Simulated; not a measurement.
**How the conductance of Ti/MgO/TiB2 changes with thickness**

Wanted: T(E), the conductance and its decay constant for Ti/MgO/TiB2. The lower electrode is Ti hcp(0001), the upper one TiB2 AlB2(0001); the barrier is MgO rock salt(111) (Mg and Mg faces). In the first transport cell, after relaxation, the nearest pair of electrode and barrier is Ti–Mg at 3.08 Å, at a slant, at the lower face and B–Mg at 2.19 Å, along the normal, at the upper one. All share a net of side 2.93 Å, which strains the lower electrode by +0.0 %, the upper one by -3.3 % and the barrier by -2.5 %, against typed lattice constants near PBE's. The first steps treat the bulk electrodes alone.

Program: an electronic-structure code. Level of theory: PBE DFT, plane waves, PAW files, in the first sound run; inputs show where later runs differ. Results are calculated unless marked as measured.

**1. Starting point**

It takes space group P6_3/mmc (No. 194, hexagonal). Conventional cell: a = 2.930 Å, b = 2.930 Å, c = 4.650 Å, α = 90.00°, β = 90.00°, γ = 120.00°. Nearest to Ti lie 12 Ti at 2.88 to 2.93 Å.

**2. The strained electrode, 2 atoms, electrode Ti hcp(0001)**

The electrode is held to the junction's net and relaxed along the normal; its spacing is used for the ideal lead layers.

Input file input.yaml:

```yaml
crystal:
  lattice:
    - [2.93, 0.0, 0.0]
    - [-1.465, 2.5374544331, 0.0]
    - [0.0, 0.0, 4.65]
  atoms:
    - { symbol: Ti, position: [0.0, 0.0, 0.0] }
    - { symbol: Ti, position: [0.3333333333, 0.6666666667, 0.5] }
kpoints:
  mp_grid: { grid: [18, 18, 7] }
scf:
  occupations: { method: fermi_dirac, width: 0.1 }
  max_iter: 150
hamiltonian:
  xc: pbe
relax:
  f_tol: 0.01
  max_steps: 40
  cell: { fix: [a, b, angles] }
```

The run is started by

```bash
$ dft run input.yaml --threads 4 --pin off --max-ram 18432MiB --backend cpu --events-out ev --progress --plain --runs-dir out
```

Numbers of over 12 decimals in the logs are rounded to 6 here.

The program printed:

```text
Engine: dft, aarch64-unknown-linux-gnu
Pseudopotentials: kind: paw
Pseudopotential: Ti, paw, valence charge 12, recommended cutoff 420 eV (normal), Ti.paw
Functional definition: PBE
  parameter kappa = 0.804
  parameter beta = 0.066725
  exchange = pbe_x(kappa = kappa, mu = beta*pi^2/3)
  correlation = pbe_c(beta = beta)
Crystal: 2 atoms, lattice volume = 34.572 Å³
Basis set: ecut = 420 eV, 687 PW (Γ), exchange–correlation on 40×40×64 points (8 copies of the dense FFT grid, shifted against one another)
Bands: 16, of which v1, the nominal top of the filled ones, is band 12 counted from 1 (11 counted from 0)
Symmetry: 24 space group operations
Space group: P63/mmc (ITA 194), of the structure as read, at distance tolerance 3.3e-5 Å
k-points: 148 of 2268
Non-local potential: Ti, projectors of the file, l = 0: 3, l = 1: 2, l = 2: 3, l = 3: 1
PAW form: soft (Blöchl's): semilocal exchange-correlation on the pseudo side does not see the compensation charge
PAW one-centre angular grid: Ti, 590 points (default); XC on 64 Gauss nodes
Initial density: superposition of atomic densities (neutral atoms: chi_scale 0, normalization atom), corrected by the library's trained network
Initial wavefunctions: pseudopotential atomic-orbital guess
Functional: x = pbe(κ = 0.804, μ = 0.219515), c = pbe(β = 0.066725)
SCF iter   1: F=—  HF=-4999.369219 eV  |F-HF|=—  |Δ(HF+E_count)|=         —  Δρ=4.17e-3  dr2=2.66e-3  ethr=1.77e-3  ⟨swp⟩=3.6  Hψ=9533  notcnv=0
preconditioner: auto → none  [metal: Δε(μ)=0.004 eV  Ē_g=2.849 eV  σ=0.100 eV  W_gap=0.01  n_scr=8 (ndim 8)  ℏωp=17.9 eV  f_vac=0.000  D(μ)=2.19/eV (n_scr^D=22)  sad-step TF]
SCF iter   2: F=—  HF=-4999.368697 eV  |F-HF|=—  |Δ(HF+E_count)|=   5.22e-4  Δρ=2.17e-3  dr2=7.88e-4  ethr=1.11e-5  ⟨swp⟩=1.0  Hψ=3561  notcnv=0
SCF iter   3: F=—  HF=-4999.368905 eV  |F-HF|=—  |Δ(HF+E_count)|=   2.08e-4  Δρ=2.56e-4  dr2=9.63e-6  ethr=3.28e-6  ⟨swp⟩=2.4  Hψ=3466  notcnv=0
SCF iter   4: F=—  HF=-4999.368929 eV  |F-HF|=—  |Δ(HF+E_count)|=   2.40e-5  Δρ=7.72e-5  dr2=1.78e-6  ethr=4.01e-8  ⟨swp⟩=2.2  Hψ=3965  notcnv=0
iter 5 did not close the SCF: its close was put off for the readings that it lacked (scf_convergence_deferred on its scf_iter line)
SCF iter   5: F=-4999.368928 eV  HF=-4999.368928 eV  |F-HF|=2.83e-9  |Δ(HF+E_count)|=   5.37e-7  Δρ=9.09e-6  dr2=1.75e-8  ethr=7.41e-9  ⟨swp⟩=2.2  Hψ=3796  notcnv=0
SCF iter   6: F=-4999.368928 eV  HF=-4999.368928 eV  |F-HF|=8.19e-12  |Δ(HF+E_count)|=   7.07e-9  Δρ=7.11e-7  dr2=1.03e-10  ethr=7.28e-11  ⟨swp⟩=1.9  Hψ=7189  notcnv=0
SCF 1 converged in 6 iterations: F = -4999.368928 eV  dr2 = 1.03e-10
  greatest PAW one-centre occupation: 0.999 electrons in one spin orbital (limit 2), on the Ti atom at site 1 (counted from 0), in its partial waves of l = 0
relax step   1: F+E_penalty+E_count = -4999.36892825 eV  Δ(F+E_penalty+E_count) = +0.000e0 eV  max|allowed force component| = 7.401e-17 eV/Å  Δτ_max = 0.0000 Å  P = +0.841 GPa  Ω = 34.572 Å³  fix = [a, b, alpha, beta, gamma]  reactions: a +0.921, b +0.921 GPa  (6 SCF iters, dr2 threshold 1.00e-7 eV, accepted)
Crystal: 2 atoms, lattice volume = 34.747 Å³
Initial density: handed on by an earlier stage of this run
Initial wavefunctions: those handed on with the density
iter 1 solved again at ethr=5.50e-8 eV; its pass at ethr=3.10e-3 eV (dr2=1.32e-5 eV) is discarded
SCF iter   1: F=—  HF=-4999.369109 eV  |F-HF|=—  |Δ(HF+E_count)|=         —  Δρ=2.74e-4  dr2=2.02e-5  ethr=5.50e-8  ⟨swp⟩=2.3  Hψ=16039  notcnv=0
preconditioner: auto → none  [metal: Δε(μ)=0.007 eV  Ē_g=2.829 eV  σ=0.100 eV  W_gap=0.02  n_scr=8 (ndim 8)  ℏωp=17.8 eV  f_vac=0.000  D(μ)=2.24/eV (n_scr^D=22)]
SCF iter   2: F=—  HF=-4999.369134 eV  |F-HF|=—  |Δ(HF+E_count)|=   2.51e-5  Δρ=1.12e-4  dr2=1.62e-6  ethr=5.50e-8  ⟨swp⟩=3.0  Hψ=4852  notcnv=0
iter 3 did not close the SCF: its close was put off for the readings that it lacked (scf_convergence_deferred on its scf_iter line)
SCF iter   3: F=-4999.369135 eV  HF=-4999.369135 eV  |F-HF|=8.77e-8  |Δ(HF+E_count)|=   6.88e-7  Δρ=3.18e-5  dr2=1.21e-7  ethr=6.73e-9  ⟨swp⟩=2.1  Hψ=2983  notcnv=0
iter 4 did not close the SCF: its close was put off for the readings that it lacked (scf_convergence_deferred on its scf_iter line)
SCF iter   4: F=-4999.369135 eV  HF=-4999.369135 eV  |F-HF|=1.18e-9  |Δ(HF+E_count)|=   1.13e-7  Δρ=3.66e-6  dr2=2.39e-9  ethr=5.05e-10  ⟨swp⟩=2.0  Hψ=2936  notcnv=0
iter 5 did not close the SCF: its close was put off for the readings that it lacked (scf_convergence_deferred on its scf_iter line)
SCF iter   5: F=-4999.369135 eV  HF=-4999.369135 eV  |F-HF|=3.18e-11  |Δ(HF+E_count)|=   1.54e-9  Δρ=4.48e-7  dr2=4.97e-11  ethr=9.96e-12  ⟨swp⟩=2.1  Hψ=3173  notcnv=0
SCF iter   6: F=-4999.369135 eV  HF=-4999.369135 eV  |F-HF|=9.09e-13  |Δ(HF+E_count)|=  1.91e-11  Δρ=5.35e-8  dr2=3.15e-13  ethr=1.00e-12  ⟨swp⟩=1.0  Hψ=5330  notcnv=0
SCF 2 converged in 6 iterations: F = -4999.369135 eV  dr2 = 3.15e-13
relax step   2: F+E_penalty+E_count = -4999.36913506 eV  Δ(F+E_penalty+E_count) = -2.068e-4 eV  max|allowed force component| = 1.203e-16 eV/Å  Δτ_max = 0.0000 Å  P = +0.265 GPa  Ω = 34.747 Å³  energy of the carried Pulay correction = -1.641e-5 eV  fix = [a, b, alpha, beta, gamma]  reactions: a +0.532, b +0.532 GPa  (6 SCF iters, dr2 threshold 2.00e-7 eV, accepted)
Crystal: 2 atoms, lattice volume = 34.697 Å³
iter 1 solved again at ethr=4.68e-9 eV; its pass at ethr=3.10e-3 eV (dr2=1.12e-6 eV) is discarded
SCF iter   1: F=—  HF=-4999.369157 eV  |F-HF|=—  |Δ(HF+E_count)|=         —  Δρ=7.73e-5  dr2=1.63e-6  ethr=4.68e-9  ⟨swp⟩=2.2  Hψ=15523  notcnv=0
preconditioner: auto → none  [metal: Δε(μ)=0.008 eV  Ē_g=2.834 eV  σ=0.100 eV  W_gap=0.02  n_scr=8 (ndim 8)  ℏωp=17.8 eV  f_vac=0.000  D(μ)=2.23/eV (n_scr^D=22)]
iter 2 did not close the SCF: its close was put off for the readings that it lacked (scf_convergence_deferred on its scf_iter line)
SCF iter   2: F=-4999.369182 eV  HF=-4999.369181 eV  |F-HF|=5.11e-8  |Δ(HF+E_count)|=   2.41e-5  Δρ=3.21e-5  dr2=1.32e-7  ethr=4.68e-9  ⟨swp⟩=3.0  Hψ=4868  notcnv=0
iter 3 did not close the SCF: its close was put off for the readings that it lacked (scf_convergence_deferred on its scf_iter line)
SCF iter   3: F=-4999.369182 eV  HF=-4999.369182 eV  |F-HF|=6.79e-9  |Δ(HF+E_count)|=   5.32e-8  Δρ=8.94e-6  dr2=9.64e-9  ethr=5.52e-10  ⟨swp⟩=2.1  Hψ=2976  notcnv=0
iter 4 did not close the SCF: its close was put off for the readings that it lacked (scf_convergence_deferred on its scf_iter line)
SCF iter   4: F=-4999.369182 eV  HF=-4999.369182 eV  |F-HF|=8.64e-11  |Δ(HF+E_count)|=   8.72e-9  Δρ=1.03e-6  dr2=1.96e-10  ethr=4.02e-11  ⟨swp⟩=2.0  Hψ=2934  notcnv=0
iter 5 did not close the SCF: its close was put off for the readings that it lacked (scf_convergence_deferred on its scf_iter line)
SCF iter   5: F=-4999.369182 eV  HF=-4999.369182 eV  |F-HF|=4.55e-12  |Δ(HF+E_count)|=  1.18e-10  Δρ=1.51e-7  dr2=5.01e-12  ethr=1.00e-12  ⟨swp⟩=2.0  Hψ=2951  notcnv=0
SCF iter   6: F=-4999.369182 eV  HF=-4999.369182 eV  |F-HF|=1.82e-12  |Δ(HF+E_count)|=  3.64e-12  Δρ=1.35e-8  dr2=2.38e-14  ethr=1.00e-12  ⟨swp⟩=1.0  Hψ=5328  notcnv=0
SCF 3 converged in 6 iterations: F = -4999.369182 eV  dr2 = 2.38e-14
relax step   3: F+E_penalty+E_count = -4999.36918156 eV  Δ(F+E_penalty+E_count) = -4.650e-5 eV  max|allowed force component| = 3.423e-16 eV/Å  Δτ_max = 0.0000 Å  P = +0.426 GPa  Ω = 34.697 Å³  energy of the carried Pulay correction = -1.178e-5 eV  fix = [a, b, alpha, beta, gamma]  reactions: a +0.641, b +0.641 GPa  (6 SCF iters, dr2 threshold 1.80e-7 eV, accepted)
Initial wavefunctions: pseudopotential atomic-orbital guess (no wavefunctions were taken with the density)
iter 1 solved again at ethr=1.03e-9 eV; its pass at ethr=3.10e-3 eV (dr2=2.48e-7 eV) is discarded
SCF iter   1: F=—  HF=-4999.369169 eV  |F-HF|=—  |Δ(HF+E_count)|=         —  Δρ=5.11e-6  dr2=1.12e-9  ethr=1.03e-9  ⟨swp⟩=3.0  Hψ=16522  notcnv=0
SCF iter   2: F=—  HF=-4999.369193 eV  |F-HF|=—  |Δ(HF+E_count)|=   2.44e-5  Δρ=2.47e-6  dr2=2.38e-10  ethr=4.68e-12  ⟨swp⟩=2.0  Hψ=4403  notcnv=0
SCF iter   3: F=—  HF=-4999.369193 eV  |F-HF|=—  |Δ(HF+E_count)|=   1.56e-9  Δρ=1.01e-6  dr2=3.58e-11  ethr=1.00e-12  ⟨swp⟩=2.7  Hψ=4159  notcnv=0
iter 4 did not close the SCF: its close was put off for the readings that it lacked (scf_convergence_deferred on its scf_iter line)
SCF iter   4: F=-4999.369193 eV  HF=-4999.369193 eV  |F-HF|=9.09e-13  |Δ(HF+E_count)|=  3.23e-10  Δρ=1.26e-7  dr2=2.40e-12  ethr=1.00e-12  ⟨swp⟩=1.0  Hψ=2369  notcnv=0
iter 5 did not close the SCF: its close was put off for the readings that it lacked (scf_convergence_deferred on its scf_iter line)
SCF iter   5: F=-4999.369193 eV  HF=-4999.369193 eV  |F-HF|=1.82e-12  |Δ(HF+E_count)|=  3.64e-12  Δρ=2.48e-8  dr2=6.86e-14  ethr=1.00e-12  ⟨swp⟩=1.0  Hψ=2368  notcnv=0
iter 6 did not close the SCF: its close was put off for the readings that it lacked (scf_convergence_deferred on its scf_iter line)
SCF iter   6: F=-4999.369193 eV  HF=-4999.369193 eV  |F-HF|=2.73e-12  |Δ(HF+E_count)|=  1.82e-12  Δρ=7.05e-9  dr2=9.19e-15  ethr=1.00e-12  ⟨swp⟩=1.0  Hψ=2368  notcnv=0
iter 7 did not close the SCF: its close was put off for the readings that it lacked (scf_convergence_deferred on its scf_iter line)
SCF iter   7: F=-4999.369193 eV  HF=-4999.369193 eV  |F-HF|=3.64e-12  |Δ(HF+E_count)|=  9.09e-13  Δρ=1.81e-9  dr2=4.08e-16  ethr=1.00e-12  ⟨swp⟩=1.0  Hψ=2368  notcnv=0
SCF iter   8: F=-4999.369193 eV  HF=-4999.369193 eV  |F-HF|=9.09e-13  |Δ(HF+E_count)|=  9.09e-13  Δρ=6.40e-10  dr2=6.95e-17  ethr=1.00e-12  ⟨swp⟩=1.0  Hψ=5338  notcnv=0
SCF 4 converged in 8 iterations: F = -4999.369193 eV  dr2 = 6.95e-17
relax step   4: F+E_penalty+E_count = -4999.36919299 eV  Δ(F+E_penalty+E_count) = -1.143e-5 eV  max|allowed force component| = 3.146e-16 eV/Å  Δτ_max = 0.0000 Å  P = +0.426 GPa  Ω = 34.697 Å³  fix = [a, b, alpha, beta, gamma]  reactions: a +0.640, b +0.640 GPa  stress off target by 3.30e-3 GPa on what of the cell is left free  SCF on the basis re-selected at this cell (its energy is not comparable with the rows above)  (8 SCF iters)
basis re-selected at this cell: Δ(F+E_penalty+E_count) = -1.143e-5 eV, ΔP = -0.001 GPa vs the last step (what re-selecting the basis moved, of the pressure what is left beyond the Pulay correction that the steps carried, after the strain that the cell walked since its last selection, with what the two solves' SCF thresholds leave and, on support functions, any second-order correction that the steps lacked; it is no m [...]
SCF converged after 8 iterations
Free energy (F): -4999.369193 eV
Harris-Foulkes:  -4999.369193 eV  (|F-HF|=9.09e-13)
Internal energy: -4999.292254 eV  (E = F + TS)
E sigma→0 (E₀):  -4999.330724 eV
Entropy (-TS):   -0.076938 eV (-38.469 meV/atom)
Fermi energy:    13.377879 eV
--- Per-component energies (eV) ---
  E_band       = -314.259918
  E_kinetic    = 544.848174
  E_local      = -1624.386065  (includes V_loc(G=0)·N_el)
  E_nonlocal   = 16.122929
  E_hartree    = 667.399577
  E_xc         = -194.959677
  E_vxc        = -243.907300  (∫ρ·V_xc dr)
  E_paw        = -2095.150331  (= ΣΔE_a)
  E_vpaw       = -341.737037  (= ΣTr[D̂ρ^β])
  E_aug_tail   = 0.000226  (compensation charges beyond the density's cutoff)
  E_ewald      = -2313.167089
  E_smearing   = -0.076938  (= −TS)
  E_closure    = -0.000000  (closes the sum)
  Σ components = -4999.369193   (vs F -4999.369193, Δ=0.00e0)
--- Forces (eV/Å), atoms counted from 1 ---
  atom   1  Ti     0.00000000     0.00000000    -0.00000000
  atom   2  Ti     0.00000000    -0.00000000     0.00000000
  max |Σ_I F_I| component: 7.40e-17 eV/Å
--- Stress (GPa, compression-positive) ---
        0.640248       0.000000       0.000000
        0.000000       0.640248      -0.000000
        0.000000      -0.000000      -0.003297
  P = ⅓ Tr σ = 0.4257 GPa (4.257 kbar)
--- Band table (eV; the first three rows and the last of 148) ---
  k-point 0: bands = [... 8 lower, 7.2112, 10.7119, 14.1145, 14.1858, 14.1858, 14.2646, 14.6771, 14.6771]
  k-point 1: bands = [... 8 lower, 7.3820, 10.6173, 13.8466, 14.1148, 14.1148, 14.1708, 14.5883, 14.5883]
  k-point 2: bands = [... 8 lower, 7.8742, 10.2308, 13.4446, 13.9204, 14.0321, 14.0321, 14.3848, 14.3848]
  k-point 147: bands = [... 8 lower, 12.1064, 12.1883, 12.3106, 12.3106, 13.2060, 13.2060, 14.9495, 15.2720]
--- Relaxed structure (3 steps of the walk, 3 accepted, 1 SCFs on fresh bases) ---
  F+E_penalty+E_count = -4999.36919299 eV   max|allowed force component| = 3.146e-16 eV/Å   (the final SCF, on the basis selected at the relaxed cell)
  cell:  # Å, volume = 34.6972 Å³
    - [2.930000, 0, 0.0]
    - [-1.465000, 2.537454, 0.0]
    - [0.0, 0.0, 4.666897]
  atoms:
    - { symbol: Ti, position: [9.251858539620026e-18, -5.0885221963063393e-17, 0.0] }
    - { symbol: Ti, position: [0.333333, 0.666667, 0.5] }
```

Elapsed: 5.3 s, on 4 threads of Arm Neoverse V1, shared host; peak memory 0.39 GiB; 18 s of CPU time.

Relaxation path:

| step | energy less that of the first step (eV) | largest force component (eV/Å) | pressure (GPa) | volume (Å³) |
| --- | --- | --- | --- | --- |
| 1 | 0.0000 | 0.0000 | 0.84 | 34.57 |
| 2 | -0.0002 | 0.0000 | 0.27 | 34.75 |
| 3 | -0.0003 | 0.0000 | 0.43 | 34.70 |
| 4* | -0.0003 | 0.0000 | 0.43 | 34.70 |

Relaxation steps marked * repeat the geometry before them on a plane-wave basis chosen anew for their cell, so energy and pressure can jump there.

Forces are held to the 24 operations that the run works with; a distortion that breaks them can't arise in this run.

| conventional cell, symmetrised | before | after | change |
| --- | --- | --- | --- |
| a (Å) | 2.930 | 2.930 | +0.0 % |
| b (Å) | 2.930 | 2.930 | +0.0 % |
| c (Å) | 4.650 | 4.667 | +0.4 % |
| volume (Å³/atom) | 17.29 | 17.35 | +0.4 % |

Final coordinates:

```cif
data_structure
_symmetry_space_group_name_H-M 'P 1'
_symmetry_Int_Tables_number 1
_cell_length_a 2.9300
_cell_length_b 2.9300
_cell_length_c 4.6669
_cell_angle_alpha 90.000
_cell_angle_beta 90.000
_cell_angle_gamma 120.000
_cell_volume 34.70
loop_
_atom_site_label
_atom_site_type_symbol
_atom_site_fract_x
_atom_site_fract_y
_atom_site_fract_z
_atom_site_occupancy
Ti1 Ti 0.00000 0.00000 0.00000 1
Ti2 Ti 0.33333 0.66667 0.50000 1
```

This step gave:

| Property | Result |
| --- | --- |
| free energy | -4999.3692 eV |
| Fermi energy | 13.38 eV |
| pressure | 0.4257 GPa |

(Part 1 of 6 ends here.)

[Logs are printed without paths, hosts, clocks, repeated set-up lines and the standing remarks that a program may print on its own settings, such as how far it seeks lower states.]

[Hosts, paths, dates, database ids (printed as entryN), source tags and the programs' standing remarks are cut or masked in the printed files.]
